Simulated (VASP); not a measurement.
Runs of VASP 6.6.1 on Ge. The structure is trigonal, space group R-3m (No. 166). Conventional cell: a = 3.400 Å, b = 3.400 Å, c = 6.586 Å, α = 90.00°, β = 90.00°, γ = 120.00°. Ge (site symmetry -3m) has 6 Ge at 2.94 Å as nearest neighbours. The cell was built by a generator and needn't be a form met in nature.

```csv
task,cell,k mesh,cutoff (eV),mesh quality,gap on the mesh (eV),pressure (GPa),relaxed volume (Å³/atom)
relaxation of cell and atoms,relaxed,6 × 6 × 6,600,coarse,none,0.0,20.04
single point,"R-3m, 19.59 Å³/atom",21 × 21 × 21,520,not flagged,none,0.0,-
relaxation of cell and atoms,relaxed,21 × 21 × 21,600,not flagged,none,0.0,(a)
single point,"R-3m, 19.97 Å³/atom",6 × 6 × 6,520,coarse,none,-0.2,-
```

Alike in all rows: level PBE; potentials or basis VASP PAW PBE potentials, release 64 (Ge_d); no spin polarisation; smearing gaussian 0.1 eV.

**Question.** Fill in the values left out.

**Answer.** (a) 19.59.

Caveats: some runs use coarse meshes.

A k mesh can miss the band edges, and the runs leave out spin-orbit coupling on Ge.

A gap of «none» marks a metal or a gap under the smearing width.

Wall-clock times: PBE single point (2 runs), 4.7 to 91 s each; PBE cell relaxation (2 runs), 16 s to 17 min each. They ran on one MPI rank of Intel Xeon Platinum 8488C (Sapphire Rapids). Launch command: `mpirun -np 1 vasp_std > vasp.out`. Each time covers all that its run computed. The hosts were shared with other jobs.
